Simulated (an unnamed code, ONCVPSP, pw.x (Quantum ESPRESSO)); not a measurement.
## pw.x on bcc Re: one setting changed

Potential: optimised norm-conserving Vanderbilt (ONCV), ONCVPSP 4.0.1.1 (patched build), PBEsol; core [Kr] 4d10 4f14, reference 5s2 5p6 5d5 6s2; waves: 5s+6s: rc 1.85 bohr, ncon 3, nbas 7, qcut 5.1 1/bohr, 2 projectors; 5p: rc 2.00 bohr, ncon 4, nbas 8, qcut 5.4 1/bohr, 2 projectors, debl 3.1 Ha; 5d: rc 2.25 bohr, ncon 4, nbas 8, qcut 7 1/bohr, 1 projector; local part: polynomial inside 1.50 bohr (lpopt 3, dvloc0 6 Ha); core correction: none.

The reference run (k-mesh 15³, cutoffs 45/180 Ry, Fermi–Dirac 0.01 Ry, mixing_beta 0.4, conv_thr 1e-9, no spin) gives -0.21 GPa at 14.678 Å³/atom, where all-electron LAPW gives 0.85 GPa. This run, with its own iteration cap, changes ecutwfc (ecutrho with it) to 3, a wrong or extreme entry chosen on purpose.

```
&control
  calculation='scf', prefix='x', pseudo_dir='./', outdir='./tmp', tstress=.true., disk_io='none'
/
&system
  ibrav=0, nat=1, ntyp=1, ecutwfc=3, ecutrho=12, nbnd=15,
  occupations='smearing', smearing='fd', degauss=0.01
/
&electrons
  conv_thr=1e-09, mixing_beta=0.4, electron_maxstep=70
/
ATOMIC_SPECIES
Re 1.0 Re.UPF
CELL_PARAMETERS angstrom
  -1.54241875 1.54241875 1.54241875
  1.54241875 -1.54241875 1.54241875
  1.54241875 1.54241875 -1.54241875
ATOMIC_POSITIONS crystal
Re 0.0000 0.0000 0.0000
K_POINTS automatic
15 15 15 0 0 0
```

```bash
pw.x < Re.scf.in > Re.scf.out
```

How does the run end?

It stops with "memory_report: more bands than PWs!".

```
Message from routine setup:
     using ibrav=0 with symmetry is DISCOURAGED, use correct ibrav instead
     lattice parameter (alat)  =       5.0485  a.u.
     unit-cell volume          =      99.0521 (a.u.)^3
     number of electrons       =        15.00
     number of Kohn-Sham states=           15
     kinetic-energy cutoff     =       3.0000  Ry
     charge density cutoff     =      12.0000  Ry
     scf convergence threshold =      1.0E-09
     Exchange-correlation= PBESOL
     number of k points=   120  Fermi-Dirac smearing, width (Ry)=  0.0100
     Error in routine memory_report (1):
     more bands than PWs!
```

The run took about 0.1 s on one core of a shared host (Neoverse-N1, 64 threads, 124 GiB, load 57).

Quantum ESPRESSO was version 7.5.
